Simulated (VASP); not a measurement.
# SiO₂: on-the-fly training of a machine-learned force field

SiO₂, P4_12_12 (no. 92), 24 atoms in the cell. PBEsol, machine-learned force field (on-the-fly training); PAW potentials Si, O (PBE set).

Atoms in the training cell: 24; Temperature the field is meant for (K): 900; Ensemble of the training: NpT, Langevin, temperature ramp.

## Input

INCAR:
```
SYSTEM = SiO2
PREC = Normal
ENCUT = 520
EDIFF = 1E-6
ISMEAR = 0
SIGMA = 0.05
ALGO = Normal
LREAL = Auto
LASPH = .True.
NELM = 80
NELMIN = 4
LWAVE = .False.
LCHARG = .False.
GGA = PS
KPAR = 4
NCORE = 2
IBRION = 0
NSW = 6000
POTIM = 1.5
TEBEG = 270
TEEND = 1170
ISYM = 0
MDALGO = 3
LANGEVIN_GAMMA = 10 10
ISIF = 3
RANDOM_SEED = 475703 0 0
LANGEVIN_GAMMA_L = 5
PMASS = 100
ML_LMLFF = .True.
ML_MODE = train
NWRITE = 0
ML_MCONF = 600
ML_MB = 1200
```

KPOINTS:
```
k-points
0
Monkhorst-Pack
  2 2 2
```

POSCAR:
```
SiO2
1.0
    4.982000000000      4.982000000000      0.000000000000
   -4.982000000000      4.982000000000      0.000000000000
    0.000000000000      0.000000000000      6.963000000000
Si O
8 16
Direct
    0.487196163664      0.697884109371      0.747859874002
    0.009372692316      0.205339120601      0.750945337349
    0.692976441133     -0.001397830398      0.506451923918
    0.212516662899      0.491798388596      0.489372437191
    0.503864435268      0.314375164358      0.251748233007
   -0.010934349871      0.808896366818      0.239976510354
    0.292242015753      0.000850756348     -0.006146603806
    0.801922383571      0.496287849605     -0.005079114675
    0.179143828585      0.070740414375      0.807712107959
    0.664228309018      0.563850201347      0.820377925680
    0.424150126339      0.179569055444      0.071543539500
    0.923647100024      0.667202347928      0.068456037652
    0.813587737969      0.930201000535      0.323806973136
    0.328686998173      0.445517294495      0.328044818232
    0.557818463530      0.841988881344      0.562376534877
    0.068671797748      0.328383677875      0.554735749347
    0.428844119499      0.828185310070      0.936419534958
    0.929119958390      0.339878542990      0.918660178690
    0.821264014084      0.065143868271      0.690613681938
    0.346384706559      0.579431513868      0.683661377674
    0.578360595805      0.171654047426      0.422902843292
    0.075919918232      0.680233295751      0.424712931795
    0.172689089146      0.930525309163      0.183379603557
    0.668565162802      0.433069888719      0.180218594818
```

Commands:
```
cat potpaw_PBE.64/Si/POTCAR potpaw_PBE.64/O/POTCAR > POTCAR
# POSCAR: the crystal's sites, moved at random by about 0.06 A along each axis
mpirun -np 8 vasp_std > vasp.out
cp ML_ABN ../ML_AB.train
cp ML_FFN ../ML_FF.train
```

## Result

- MD steps with a DFT calculation: 132
- MD steps: 6000
- Force error on the training data while learning (meV/Å): 32.2
- Energy error on the training data while learning (meV/atom): 0.409
- Last threshold of the force error (eV/Å): 0.0273

Errors on the training data as learning went on:

| MD step | Energy (meV/atom) | Forces (meV/Å) | Stress (kbar) |
|---|---|---|---|
| 1 | 0.608 | 489.3 | 240.26 |
| 4 | 0.540 | 73.1 | 0.31 |
| 7 | 0.507 | 56.5 | 0.91 |
| 10 | 0.321 | 58.5 | 0.78 |
| 16 | 0.377 | 47.2 | 0.94 |
| 183 | 0.325 | 31.7 | 0.64 |
| 2303 | 0.439 | 32.0 | 0.75 |
| 3142 | 0.376 | 31.3 | 0.68 |
| 4091 | 0.334 | 31.0 | 0.64 |
| 4852 | 0.357 | 31.6 | 0.63 |
| 5096 | 0.356 | 31.0 | 0.61 |
| 5299 | 0.382 | 31.3 | 0.58 |
| 5790 | 0.392 | 32.1 | 0.59 |

DFT calculations in each fifth of the run: 29, 10, 20, 23, 50.

ML_LOGFILE:
```
ML_LOGFILE 0.2.5

* MEMORY INFORMATION ********************

Estimated memory consumption for ML force field generation (MB):

Persistent allocations for force field  :    178.6
|
|-- CMAT for basis  :     26.2
|-- SINV for basis  :      6.6
|-- FMAT for basis  :    121.4
|-- DESC for basis  :      3.1
|-- DESC product matrix  :      3.3

Persistent allocations for ab initio data     :      1.3
|
|-- Ab initio data  :      1.3
|-- Ab initio data (new)  :      0.1

Temporary allocations for sparsification  :     62.4
|
|-- SVD matrices  :     62.3

Other temporary allocations  :     25.5
|
|-- Descriptors  :      7.0
|-- Regression  :     11.0
|-- Prediction  :      7.4

Total memory consumption  :    274.3

********************

* MACHINE LEARNING SETTINGS ********************

General settings
------------------------------------------------------------
Machine learning operation mode in strings (supertag)  :         train (I) ML_MODE
Machine learning operation mode  :             0     ML_ISTART
Machine learning force field type  :        kernel     ML_TYPE
Controls the verbosity of the output at each MD step when machine learning is used  :             1     ML_OUTPUT_MODE
[... 436 lines left out ...]

Program part                                         system clock (sec)       cpu time (sec)
---------------------------------------------------|--------------------|-------------------
Setup (file I/O, parameters,...)                   |              0.178 |              0.180
Descriptor and design matrix                       |             11.502 |             11.371
Sparsification of configurations                   |              5.279 |              5.245
Regression                                         |              5.418 |              5.356
Prediction                                         |            101.897 |             99.789
---------------------------------------------------|--------------------|-------------------
TOTAL                                              |            124.273 |            121.942

********************
```

Limits: These errors are on the data that the field was fitted to, not on fresh structures.

VASP 6.6.1 took 878 s on 8 cores (Intel Xeon 6975P-C (Granite Rapids)), a shared host.
